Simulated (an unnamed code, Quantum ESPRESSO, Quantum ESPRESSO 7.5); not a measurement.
# Bi chain with one S atom in line: ballistic transmission

How well does the junction conduct in the ballistic limit? It is: Bi chain with one S atom in line.

Method: plane-wave DFT, PBE, GBRV ultrasoft pseudopotentials (cross-check by the unnamed code with PAW datasets), in Quantum ESPRESSO 7.5.

### 1. The starting structure

The cell holds 9 atoms: 8 Bi and 1 S. Its edges and angles: a = 7.500 Å, b = 7.500 Å, c = 25.099 Å, α = 90.0°, β = 90.0°, γ = 90.0°. Regions: left lead, 4 atoms (4 Bi); channel, 1 atom (1 S); right lead, 4 atoms (4 Bi). Vacuum lies along a and b. The structure is stacked along c, and the current runs across the ab planes.

### 2. Ground state

One periodic cell holds a stretch of lead, the junction and more lead; the atoms stay as built.

File scf.in:

```
&control
  prefix = 'scf'
  outdir = './out'
  pseudo_dir = './pseudo'
  calculation = 'scf'
  tprnfor = .true.
/
&system
  ibrav = 0
  nat = 9
  ntyp = 2
  ecutwfc = 34
  ecutrho = 170
  occupations = 'smearing'
  smearing = 'mv'
  degauss = 0.01
/
&electrons
  conv_thr = 1e-07
  mixing_beta = 0.25
  electron_maxstep = 120
  mixing_mode = 'local-TF'
/
ATOMIC_SPECIES
  Bi  208.9804  bi_pbe_v1.uspp.F.UPF
  S   32.0600  s_pbe_v1.4.uspp.F.UPF
CELL_PARAMETERS angstrom
  7.50000000000000 0.00000000000000 0.00000000000000
  0.00000000000000 7.50000000000000 0.00000000000000
  0.00000000000000 0.00000000000000 25.09920000000000
ATOMIC_POSITIONS crystal
  Bi  0.500000000000 0.500000000000 0.000000000000
  Bi  0.500000000000 0.500000000000 0.115541531204
  Bi  0.500000000000 0.500000000000 0.231083062408
  Bi  0.500000000000 0.500000000000 0.346624593613
  S   0.500000000000 0.500000000000 0.442229234398
  Bi  0.500000000000 0.500000000000 0.537833875183
  Bi  0.500000000000 0.500000000000 0.653375406387
  Bi  0.500000000000 0.500000000000 0.768916937592
  Bi  0.500000000000 0.500000000000 0.884458468796
K_POINTS automatic
  1 1 3 0 0 0
```

Started as:

```
> OMP_NUM_THREADS=1 mpirun -n 2 pw.x -nk 1 -in scf.in > scf.out
```

The log of the run:

```text
Program PWSCF v.7.5 starts
[citation notice left out]

     Parallel version (MPI & OpenMP), running on       2 processor cores
     Number of MPI processes:                 2
     Threads/MPI process:                     1

     MPI processes distributed on     1 nodes
[...]
Current dimensions of program PWSCF are:
     Max number of different atomic species (ntypx) = 10
     Max number of k-points (npk) =  40000
     Max angular momentum in pseudopotentials (lmaxx) =  4
     Message from routine setup:
     using ibrav=0 with symmetry is DISCOURAGED, use correct ibrav instead

     R & G space division:  proc/nbgrp/npool/nimage =       2
     Subspace diagonalization in iterative solution of the eigenvalue problem:
     a serial algorithm will be used

     Parallelization info
     --------------------
     sticks:   dense  smooth     PW     G-vecs:    dense   smooth      PW
     Min        1354    1088    276               178296   127572   16312
     Max        1355    1089    277               178313   127581   16321
     Sum        2709    2177    553               356609   255153   32633

     Using Slab Decomposition

     bravais-lattice index     =            0
     lattice parameter (alat)  =      14.1729  a.u.
     unit-cell volume          =    9527.5011 (a.u.)^3
     number of atoms/cell      =            9
     number of atomic types    =            2
     number of electrons       =       126.00
     number of Kohn-Sham states=           76
     kinetic-energy cutoff     =      34.0000  Ry
     charge density cutoff     =     170.0000  Ry
     scf convergence threshold =      1.0E-07
     mixing beta               =       0.2500
     number of iterations used =            8  local-TF  mixing
     Exchange-correlation=  SLA  PW   PBX  PBC
                           (   1   4   3   4   0   0   0)

     celldm(1)=  14.172946  celldm(2)=   0.000000  celldm(3)=   0.000000
     celldm(4)=   0.000000  celldm(5)=   0.000000  celldm(6)=   0.000000

     crystal axes: (cart. coord. in units of alat)
               a(1) = (   1.000000   0.000000   0.000000 )
               a(2) = (   0.000000   1.000000   0.000000 )
               a(3) = (   0.000000   0.000000   3.346560 )

     reciprocal axes: (cart. coord. in units 2 pi/alat)
               b(1) = (  1.000000  0.000000  0.000000 )
               b(2) = (  0.000000  1.000000  0.000000 )
               b(3) = (  0.000000  0.000000  0.298814 )

     PseudoPot. # 1 for Bi read from file:
     ./pseudo/bi_pbe_v1.uspp.F.UPF
     Pseudo is Ultrasoft + core correction, Zval = 15.0
     Generated by new atomic code, or converted to UPF format
     Using radial grid of  899 points,  6 beta functions with:
                l(1) =   0
                l(2) =   0
                l(3) =   1
                l(4) =   1
                l(5) =   2
                l(6) =   2
     Q(r) pseudized with  6 coefficients,  rinner =    1.000   1.000   1.000
                                                       1.000   1.000

     PseudoPot. # 2 for S  read from file:
     ./pseudo/s_pbe_v1.4.uspp.F.UPF
     Pseudo is Ultrasoft + core correction, Zval =  6.0
     Generated by new atomic code, or converted to UPF format
     Using radial grid of  907 points,  6 beta functions with:
                l(1) =   0
                l(2) =   0
                l(3) =   1
                l(4) =   1
                l(5) =   2
                l(6) =   2
     Q(r) pseudized with  8 coefficients,  rinner =    1.300   1.300   1.300
                                                       1.300   1.300

     atomic species   valence    mass     pseudopotential
     Bi               15.00   208.98040     Bi( 1.00)
     S                 6.00    32.06000     S ( 1.00)

      8 Sym. Ops. (no inversion) found

   Cartesian axes

     site n.     atom                  positions (alat units)
         1        Bi     tau(   1) = (   0.5000000   0.5000000   0.0000000  )
         2        Bi     tau(   2) = (   0.5000000   0.5000000   0.3866667  )
         3        Bi     tau(   3) = (   0.5000000   0.5000000   0.7733333  )
         4        Bi     tau(   4) = (   0.5000000   0.5000000   1.1600000  )
         5        S      tau(   5) = (   0.5000000   0.5000000   1.4799467  )
         6        Bi     tau(   6) = (   0.5000000   0.5000000   1.7998933  )
         7        Bi     tau(   7) = (   0.5000000   0.5000000   2.1865600  )
         8        Bi     tau(   8) = (   0.5000000   0.5000000   2.5732267  )
         9        Bi     tau(   9) = (   0.5000000   0.5000000   2.9598933  )

     number of k points=     2  Marzari-Vanderbilt smearing, width (Ry)=  0.0100
                       cart. coord. in units 2pi/alat
        k(    1) = (   0.0000000   0.0000000   0.0000000), wk =   0.6666667
        k(    2) = (   0.0000000   0.0000000   0.0996048), wk =   1.3333333

     Dense  grid:   356609 G-vectors     FFT dimensions: (  60,  60, 200)

     Smooth grid:   255153 G-vectors     FFT dimensions: (  54,  54, 180)

     Estimated max dynamical RAM per process >     768.24 MB

     Estimated total dynamical RAM >       1.50 GB

     Check: negative core charge=   -0.000003

     Initial potential from superposition of free atoms

     starting charge     117.9996, renormalised to     126.0000

     negative rho (up, down):  3.452E-01 0.000E+00
     Starting wfcs are   76 randomized atomic wfcs

     total cpu time spent up to now is        6.1 secs

     per-process dynamical memory:   168.5 Mb

     Self-consistent Calculation

     iteration #  1     ecut=    34.00 Ry     beta= 0.25
     Davidson diagonalization with overlap
     ethr =  1.00E-02,  avg # of iterations = 10.0

     negative rho (up, down):  3.927E-01 0.000E+00

     total cpu time spent up to now is       26.0 secs

     total energy              =   -1507.83098184 Ry
     estimated scf accuracy    <      15.96955853 Ry

     iteration #  2     ecut=    34.00 Ry     beta= 0.25
[...]
negative rho (up, down):  7.874E-01 0.000E+00

[...]
total energy              =   -1504.89015867 Ry
     estimated scf accuracy    <      10.81321483 Ry

     iteration #  3     ecut=    34.00 Ry     beta= 0.25
[...]
negative rho (up, down):  8.404E-01 0.000E+00

[...]
total energy              =   -1505.55620862 Ry
     estimated scf accuracy    <       0.60341606 Ry

     iteration #  4     ecut=    34.00 Ry     beta= 0.25
[...]
negative rho (up, down):  7.847E-01 0.000E+00

[...]
total energy              =   -1505.57219746 Ry
     estimated scf accuracy    <       0.29332075 Ry

     iteration #  5     ecut=    34.00 Ry     beta= 0.25
[...]
negative rho (up, down):  7.884E-01 0.000E+00

[...]
total energy              =   -1505.52968223 Ry
     estimated scf accuracy    <       0.20455637 Ry

     iteration #  6     ecut=    34.00 Ry     beta= 0.25
[...]
negative rho (up, down):  6.541E-01 0.000E+00

[...]
total energy              =   -1505.53565134 Ry
     estimated scf accuracy    <       0.02290684 Ry

     iteration #  7     ecut=    34.00 Ry     beta= 0.25
[...]
negative rho (up, down):  4.227E-01 0.000E+00

[...]
total energy              =   -1505.52840579 Ry
     estimated scf accuracy    <       0.01999361 Ry

     iteration #  8     ecut=    34.00 Ry     beta= 0.25
[...]
negative rho (up, down):  3.908E-01 0.000E+00

[...]
total energy              =   -1505.52894778 Ry
     estimated scf accuracy    <       0.00177914 Ry

     iteration #  9     ecut=    34.00 Ry     beta= 0.25
[...]
negative rho (up, down):  3.385E-01 0.000E+00

[...]
total energy              =   -1505.52722145 Ry
     estimated scf accuracy    <       0.00115473 Ry

     iteration # 10     ecut=    34.00 Ry     beta= 0.25
[...]
negative rho (up, down):  3.340E-01 0.000E+00

[...]
total energy              =   -1505.52727806 Ry
     estimated scf accuracy    <       0.00021009 Ry

     iteration # 11     ecut=    34.00 Ry     beta= 0.25
[...]
negative rho (up, down):  3.338E-01 0.000E+00

[...]
total energy              =   -1505.52733877 Ry
     estimated scf accuracy    <       0.00004732 Ry

     iteration # 12     ecut=    34.00 Ry     beta= 0.25
[...]
negative rho (up, down):  3.333E-01 0.000E+00

[...]
total energy              =   -1505.52733993 Ry
     estimated scf accuracy    <       0.00001028 Ry

     iteration # 13     ecut=    34.00 Ry     beta= 0.25
[...]
negative rho (up, down):  3.330E-01 0.000E+00

[...]
total energy              =   -1505.52734278 Ry
     estimated scf accuracy    <       0.00000094 Ry

     iteration # 14     ecut=    34.00 Ry     beta= 0.25
[...]
negative rho (up, down):  3.330E-01 0.000E+00

[...]
total energy              =   -1505.52734299 Ry
     estimated scf accuracy    <       0.00000056 Ry

     iteration # 15     ecut=    34.00 Ry     beta= 0.25
[...]
negative rho (up, down):  3.330E-01 0.000E+00

[...]
total energy              =   -1505.52734317 Ry
     estimated scf accuracy    <       0.00000012 Ry

     iteration # 16     ecut=    34.00 Ry     beta= 0.25
[...]
negative rho (up, down):  3.330E-01 0.000E+00

[...]
End of self-consistent calculation

          k = 0.0000 0.0000 0.0000 ( 31873 PWs)   bands (ev):

   -24.6421 -24.6158 -24.5057 -24.3709 -24.3709 -24.3694 -24.3694 -24.3542
   -24.3208 -24.3207 -24.3199 -24.3198 -24.2110 -24.2110 -24.2043 -24.1565
   -24.1565 -24.1039 -24.1039 -24.0768 -24.0756 -24.0648 -24.0636 -24.0534
   -24.0522 -24.0505 -24.0492 -24.0462 -24.0462 -24.0402 -24.0337 -24.0335
   -24.0325 -24.0323 -23.9852 -23.9852 -23.9589 -23.9589 -23.8927 -23.8075
   -15.2097 -13.1017 -13.0995 -12.5378 -12.4997 -11.4397 -11.3432 -10.0595
    -9.9722  -5.9230  -4.7544  -4.3616  -4.3616  -2.9062  -2.9062  -2.7859
    -2.7859  -2.7740  -2.2472  -2.2472  -2.2060  -2.1071  -2.1071  -1.1537
    -1.1537  -1.0289  -1.0289  -0.0602  -0.0602   0.0353   0.0353   0.7821
     1.1855   1.3454   1.5724   1.5857

          k = 0.0000 0.0000 0.0996 ( 31948 PWs)   bands (ev):

   -24.6387 -24.6210 -24.5021 -24.3708 -24.3708 -24.3694 -24.3694 -24.3582
   -24.3209 -24.3207 -24.3199 -24.3198 -24.2110 -24.2110 -24.2010 -24.1565
   -24.1565 -24.1039 -24.1039 -24.0768 -24.0756 -24.0648 -24.0636 -24.0534
   -24.0522 -24.0505 -24.0492 -24.0463 -24.0463 -24.0423 -24.0337 -24.0335
   -24.0325 -24.0324 -23.9851 -23.9851 -23.9590 -23.9590 -23.8917 -23.8078
   -15.2097 -13.1657 -12.9711 -12.7756 -12.2029 -11.8182 -10.9271 -10.4438
    -9.7385  -6.0223  -4.4402  -4.3616  -4.3616  -3.4362  -2.9386  -2.9386
    -2.6922  -2.6922  -2.4459  -2.4459  -1.8540  -1.8540  -1.4766  -1.4766
    -1.4169  -0.6991  -0.6991  -0.3135  -0.3135  -0.1857   0.1672   0.1672
     1.3702   1.4463   1.7550   1.9460

     the Fermi energy is    -1.4741 ev

!    total energy              =   -1505.52734328 Ry
     estimated scf accuracy    <       0.00000004 Ry
     smearing contrib. (-TS)   =      -0.00595454 Ry
     internal energy E=F+TS    =   -1505.52138874 Ry

     The total energy is F=E-TS. E is the sum of the following terms:
     one-electron contribution =   -1389.33778479 Ry
     hartree contribution      =     719.30271428 Ry
     xc contribution           =    -524.59946364 Ry
     ewald contribution        =    -310.88685458 Ry

     convergence has been achieved in  16 iterations

     negative rho (up, down):  3.330E-01 0.000E+00

     Forces acting on atoms (cartesian axes, Ry/au):

     atom    1 type  1   force =     0.00000000    0.00000000    0.00724150
     atom    2 type  1   force =     0.00000000    0.00000000   -0.00432546
     atom    3 type  1   force =     0.00000000    0.00000000   -0.00192293
     atom    4 type  1   force =     0.00000000    0.00000000   -0.05941612
     atom    5 type  2   force =     0.00000000    0.00000000   -0.00000236
     atom    6 type  1   force =     0.00000000    0.00000000    0.05940934
     atom    7 type  1   force =     0.00000000    0.00000000    0.00195457
     atom    8 type  1   force =     0.00000000    0.00000000    0.00431225
     atom    9 type  1   force =     0.00000000    0.00000000   -0.00725079

     Total force =     0.084909     Total SCF correction =     0.000311

[...]
=------------------------------------------------------------------------------=
   JOB DONE.
=------------------------------------------------------------------------------=
```

Wall time 4.4 min (2 MPI ranks of Arm Neoverse N1, shared host); peak memory 1.5 GiB; 8.7 min of CPU time.

Numbers from this step:

| Quantity | Value |
| --- | --- |
| free energy | -20483.7430 eV |
| Fermi energy | -1.474 eV |

The program's own clock; routines nest. Time by routine:

```tsv
routine	wall time (s)	calls
PWSCF	261.4	1
electrons	251.5	1
c_bands	140.6	16
cegterg	137.3	32
h_psi	93.55	179
fftw	82.93	14502
vloc_psi	73.69	179
sum_band	52.25	16
newd	32.34	17
mix_rho	24.55	16
ffts	15.25	1878
calbec	14.25	219
add_vuspsi	9.64	179
h_psi:calbec	9.6	179
```

The run needed 16 iterations to bring the estimated error under 1e-07 Ry; the largest force on any atom, held or free, is 1.53 eV/Å.

(Part 1 of 4 ends here.)

[Logs are printed without paths, hosts, clocks, repeated set-up lines and the standing remarks that a program may print on its own settings, such as how far it seeks lower states.]

[Hosts, paths, dates, database ids (printed as entryN), source tags and the programs' standing remarks are cut or masked in the printed files.]

[Maps of the electrostatic potential energy from the unnamed code leave out the sawtooth potential of an applied field or a dipole correction, so their vacuum need not be flat; planar profiles and work functions include it.]
